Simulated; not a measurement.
**Piezoelectric tensor of MgSe**

Computed with DFT PBE, scalar-relativistic, plane waves, PAW. Plane waves to 420 eV; Γ-centred k mesh 6×6×4; fixed occupations. No spin polarisation.

The cell, relaxed at this level:
```xyz
4
Lattice="4.2575 0.0000 0.0000 -2.1288 3.6871 0.0000 0.0000 0.0000 6.8629" Properties=species:S:1:pos:R:3 pbc="T T T"
Mg    2.1288    1.2290    3.4177
Mg    0.0000    2.4581    6.8492
Se    2.1288    1.2290    6.0188
Se    0.0000    2.4581    2.5874
```

The cell was found from a proposed guess, not taken from experiment.

Q: Give the relaxed-ion proper piezoelectric stress tensor e_iJ (C/m², Voigt columns xx yy zz yz xz xy).

A:
```
x    0.000  0.000  0.000  0.000 -0.124  0.000
y    0.000  0.000  0.000 -0.124  0.000  0.000
z   -0.167 -0.167  0.400  0.000  0.000  0.000
```
Signs follow the orientation of the cell as given.

Q: With the elastic constants (GPa, Voigt order)
C11 = 68.0, C12 = 37.1, C13 = 31.5, C22 = 68.0, C23 = 31.5, C33 = 68.6, C44 = 14.6, C55 = 14.6, C66 = 15.4 GPa; the others vanish.
find the strain coefficients d = e·C⁻¹ (pC/N).

A:
```
x    0.0  0.0  0.0  0.0 -8.5  0.0
y    0.0  0.0  0.0 -8.5  0.0  0.0
z   -4.6 -4.6 10.1  0.0  0.0  0.0
```

Timing: a run of the PBE elastic-constant calculation behind this (4 atoms in its input) took 2.2 min (wall time) on one thread of AMD EPYC 9R45 (Zen 5), with a peak memory of 0.52 GiB. Command: `dft run input.yaml --threads 1 --pin off --max-ram 2560MiB --backend cpu --events-out ev --progress --plain --runs-dir out`. The host was shared with other jobs. The program was a development build.
